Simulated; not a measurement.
A relaxation computed with an electronic-structure code, from input to last step.

```yaml
crystal:
  lattice:
    - [4.9350815682, 0.0, 0.0]
    - [0.0, 5.4720422343, 0.0]
    - [0.0, 0.0, 2.8814135437]
  atoms:
    - { symbol: Si, position: [0.278, 0.362, 0.0] }
    - { symbol: Si, position: [0.722, 0.638, 0.0] }
    - { symbol: Si, position: [0.778, 0.138, 0.5] }
    - { symbol: Si, position: [0.222, 0.862, 0.5] }
    - { symbol: B, position: [0.0, 0.0, 0.0] }
    - { symbol: B, position: [0.5, 0.5, 0.5] }
basis:
  ecutwfc: 420
kpoints:
  mp_grid: { grid: [4, 4, 6] }
hamiltonian:
  xc: pbe
scf:
  occupations: { method: gaussian, width: 0.1 }
  lower_state_search: "off"
output:
  forces: true
  stress: true
  eigenvalues: true
relax:
  adjacent_minimum: "off"
  f_tol: 0.04
  max_steps: 70
  cell: { stress_tol: 0.4 }
```

```bash
dft run input.yaml --threads 1 --pin off --max-ram 2560MiB --backend cpu --events-out ev --progress --plain --runs-dir out
```

Theory: DFT PBE, scalar-relativistic, plane waves, PAW.

Of 10 frames 10 are shown, positions in Å and forces in eV/Å; the SCF threshold varies from step to step. Steps run on the plane waves of an earlier cell, with a Pulay correction in the pressure. The basis is chosen afresh for the last frame, the zero of the energies, and at times for earlier ones too; energy and pressure step there, also at an unchanged geometry. The mark taken_back stands on steps that the optimiser undid.

```xyz
6
Lattice="4.9351 0.0000 0.0000 0.0000 5.4720 0.0000 0.0000 0.0000 2.8814" Properties=species:S:1:pos:R:3:forces:R:3 pbc="T T T" step=1 free_energy_over_end_meV_per_atom=378.19 pressure_GPa=10.34
Si    1.3720    1.9809    0.0000   -1.2184   -0.4254    0.0000
Si    3.5631    3.4912    0.0000    1.2184    0.4254    0.0000
Si    3.8395    0.7551    1.4407   -1.2184    0.4254    0.0000
Si    1.0956    4.7169    1.4407    1.2184   -0.4254    0.0000
B     0.0000    0.0000    0.0000    0.0000    0.0000    0.0000
B     2.4675    2.7360    1.4407    0.0000    0.0000    0.0000
6
Lattice="4.7579 0.0000 0.0000 0.0000 5.4308 0.0000 0.0000 0.0000 3.0218" Properties=species:S:1:pos:R:3:forces:R:3 pbc="T T T" step=2 free_energy_over_end_meV_per_atom=232.91 pressure_GPa=4.56
Si    1.2844    1.9894    0.0000   -1.3024   -0.1381    0.0000
Si    3.4734    3.4415    0.0000    1.3024    0.1381    0.0000
Si    3.6634    0.7260    1.5109   -1.3024    0.1381    0.0000
Si    1.0945    4.7048    1.5109    1.3024   -0.1381    0.0000
B     0.0000    0.0000    0.0000    0.0000    0.0000    0.0000
B     2.3789    2.7154    1.5109    0.0000    0.0000    0.0000
6
Lattice="4.5167 0.0000 0.0000 0.0000 5.4085 0.0000 0.0000 0.0000 3.1240" Properties=species:S:1:pos:R:3:forces:R:3 pbc="T T T" step=3 free_energy_over_end_meV_per_atom=78.74 pressure_GPa=0.96
Si    1.1160    2.0315    0.0000   -1.2174    0.0380    0.0000
Si    3.4007    3.3770    0.0000    1.2174   -0.0380    0.0000
Si    3.3744    0.6728    1.5620   -1.2174   -0.0380    0.0000
Si    1.1423    4.7357    1.5620    1.2174    0.0380    0.0000
B     0.0000    0.0000    0.0000    0.0000    0.0000    0.0000
B     2.2584    2.7042    1.5620    0.0000    0.0000    0.0000
6
Lattice="4.2745 0.0000 0.0000 0.0000 5.2972 0.0000 0.0000 0.0000 3.2124" Properties=species:S:1:pos:R:3:forces:R:3 pbc="T T T" step=4 free_energy_over_end_meV_per_atom=105.85 pressure_GPa=8.32 taken_back
Si    0.9094    2.0619    0.0000    1.9126   -1.7164    0.0000
Si    3.3651    3.2353    0.0000   -1.9126    1.7164    0.0000
Si    3.0466    0.5867    1.6062    1.9126    1.7164    0.0000
Si    1.2279    4.7106    1.6062   -1.9126   -1.7164    0.0000
B     0.0000    0.0000    0.0000    0.0000    0.0000    0.0000
B     2.1372    2.6486    1.6062    0.0000    0.0000    0.0000
6
Lattice="4.4938 0.0000 0.0000 0.0000 5.2742 0.0000 0.0000 0.0000 3.1567" Properties=species:S:1:pos:R:3:forces:R:3 pbc="T T T" step=5 free_energy_over_end_meV_per_atom=22.34 pressure_GPa=0.39
Si    1.0448    1.9880    0.0000   -0.6686   -0.0892    0.0000
Si    3.4490    3.2861    0.0000    0.6686    0.0892    0.0000
Si    3.2916    0.6490    1.5783   -0.6686    0.0892    0.0000
Si    1.2021    4.6251    1.5783    0.6686   -0.0892    0.0000
B     0.0000    0.0000    0.0000    0.0000    0.0000    0.0000
B     2.2469    2.6371    1.5783    0.0000    0.0000    0.0000
6
Lattice="4.4064 0.0000 0.0000 0.0000 5.1431 0.0000 0.0000 0.0000 3.2005" Properties=species:S:1:pos:R:3:forces:R:3 pbc="T T T" step=6 free_energy_over_end_meV_per_atom=3.53 pressure_GPa=2.28
Si    0.9657    1.8679    0.0000   -0.1030    0.0894    0.0000
Si    3.4407    3.2752    0.0000    0.1030   -0.0894    0.0000
Si    3.1688    0.7036    1.6002   -0.1030   -0.0894    0.0000
Si    1.2375    4.4395    1.6002    0.1030    0.0894    0.0000
B     0.0000    0.0000    0.0000    0.0000    0.0000    0.0000
B     2.2032    2.5716    1.6002    0.0000    0.0000    0.0000
6
Lattice="4.3463 0.0000 0.0000 0.0000 5.3464 0.0000 0.0000 0.0000 3.1900" Properties=species:S:1:pos:R:3:forces:R:3 pbc="T T T" step=7 free_energy_over_end_meV_per_atom=14.51 pressure_GPa=-0.64 taken_back
Si    0.9292    1.9234    0.0000    0.1683    0.1059    0.0000
Si    3.4170    3.4230    0.0000   -0.1683   -0.1059    0.0000
Si    3.1024    0.7498    1.5950    0.1683   -0.1059    0.0000
Si    1.2439    4.5966    1.5950   -0.1683    0.1059    0.0000
B     0.0000    0.0000    0.0000    0.0000    0.0000    0.0000
B     2.1731    2.6732    1.5950    0.0000    0.0000    0.0000
6
Lattice="4.4342 0.0000 0.0000 0.0000 5.2136 0.0000 0.0000 0.0000 3.2095" Properties=species:S:1:pos:R:3:forces:R:3 pbc="T T T" step=8 free_energy_over_end_meV_per_atom=1.01 pressure_GPa=-0.50
Si    0.9676    1.9071    0.0000    0.0070   -0.0050    0.0000
Si    3.4666    3.3065    0.0000   -0.0070    0.0050    0.0000
Si    3.1847    0.6997    1.6047    0.0070    0.0050    0.0000
Si    1.2495    4.5138    1.6047   -0.0070   -0.0050    0.0000
B     0.0000    0.0000    0.0000    0.0000    0.0000    0.0000
B     2.2171    2.6068    1.6047    0.0000    0.0000    0.0000
6
Lattice="4.4168 0.0000 0.0000 0.0000 5.2107 0.0000 0.0000 0.0000 3.2107" Properties=species:S:1:pos:R:3:forces:R:3 pbc="T T T" step=9 free_energy_over_end_meV_per_atom=0.83 pressure_GPa=0.01
Si    0.9639    1.9025    0.0000   -0.0023   -0.0011    0.0000
Si    3.4529    3.3082    0.0000    0.0023    0.0011    0.0000
Si    3.1723    0.7028    1.6053   -0.0023    0.0011    0.0000
Si    1.2445    4.5079    1.6053    0.0023   -0.0011    0.0000
B     0.0000    0.0000    0.0000    0.0000    0.0000    0.0000
B     2.2084    2.6053    1.6053    0.0000    0.0000    0.0000
6
Lattice="4.4168 0.0000 0.0000 0.0000 5.2107 0.0000 0.0000 0.0000 3.2107" Properties=species:S:1:pos:R:3:forces:R:3 pbc="T T T" step=10 free_energy_over_end_meV_per_atom=0.00 pressure_GPa=0.06
Si    0.9639    1.9025    0.0000   -0.0018   -0.0007    0.0000
Si    3.4529    3.3082    0.0000    0.0018    0.0007    0.0000
Si    3.1723    0.7028    1.6053   -0.0018    0.0007    0.0000
Si    1.2445    4.5079    1.6053    0.0018   -0.0007    0.0000
B     0.0000    0.0000    0.0000    0.0000    0.0000    0.0000
B     2.2084    2.6053    1.6053    0.0000    0.0000    0.0000
```

The start puts this composition into another compound's structure type, which needn't suit it. At the end the space group is Pnnm (tolerance 0.05 Å).

The run took 36 s on 1 thread of Arm Neoverse V1 (shared host), peak memory 0.35 GiB.

The k mesh is coarse.